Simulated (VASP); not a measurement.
# H₂Te: polarisability of a molecule

H₂Te, molecule in box, 3 atoms in the cell. BLYP; PAW potentials Te, H (PBE set).

Vacuum between images (Å): 13; Field step (eV/Å): 0.02; Starting geometry: molecule relaxed first with the same functional.

## Input

INCAR.step1:
```
  AGGAC = 1.0
  AGGAX = 1.0
  ALDAC = 0.0
  ALDAX = 1.0
  ALGO = Normal
  DIPOL = 0.5 0.5 0.5
  EDIFF = 1E-7
  EFIELD = -0.02
  ENCUT = 380
  GGA = B5
  IDIPOL = 1
  ISMEAR = 0
  ISYM = 0
  LASPH = T
  LCHARG = F
  LDIPOL = T
  LREAL = F
  LWAVE = F
  NELM = 120
  PREC = Accurate
  SIGMA = 0.01
```

INCAR.step2, as INCAR.step1 but for:
```
- EFIELD = -0.02
+ EFIELD = 0.02
```

INCAR.step3, as INCAR.step2 but for:
```
- EFIELD = 0.02
- IDIPOL = 1
+ EFIELD = -0.02
+ IDIPOL = 2
```

INCAR.step4, as INCAR.step3 but for:
```
- EFIELD = -0.02
+ EFIELD = 0.02
```

INCAR.step5, as INCAR.step4 but for:
```
- EFIELD = 0.02
- IDIPOL = 2
+ EFIELD = -0.02
+ IDIPOL = 3
```

INCAR.step6, as INCAR.step5 but for:
```
- EFIELD = -0.02
+ EFIELD = 0.02
```

KPOINTS:
```
Automatic mesh
0
Gamma
  1 1 1
  0 0 0
```

POSCAR:
```
TeH2
1.0
   14.9400000000      0.0000000000      0.0000000000
    0.0000000000     14.9400000000      0.0000000000
    0.0000000000      0.0000000000     14.9400000000
Te H
1 2
Direct
    0.5482963680      0.4547151594      0.5269957776
    0.5256299959      0.5648961741      0.5272176984
    0.4517036320      0.4351038259      0.4727823016
```

Commands (each step's output is kept before the next begins):
```
cat potpaw_PBE.64/Te/POTCAR potpaw_PBE.64/H/POTCAR > POTCAR
cp INCAR.step1 INCAR
mpirun -np 4 vasp_gam > vasp.out
rm WAVECAR CHG
cp INCAR.step2 INCAR
mpirun -np 4 vasp_gam > vasp.out
rm WAVECAR CHG
cp INCAR.step3 INCAR
mpirun -np 4 vasp_gam > vasp.out
rm WAVECAR CHG
cp INCAR.step4 INCAR
mpirun -np 4 vasp_gam > vasp.out
rm WAVECAR CHG
cp INCAR.step5 INCAR
mpirun -np 4 vasp_gam > vasp.out
rm WAVECAR CHG
cp INCAR.step6 INCAR
mpirun -np 4 vasp_gam > vasp.out
```

## Result

- Mean polarisability (Å³): 6.70
- Along x, y and z of the box (Å³): 6.67, 6.57, 6.85

VASP 6.6.1 took 790 s on 4 cores (Intel Xeon Platinum 8488C (Sapphire Rapids)), a shared host.
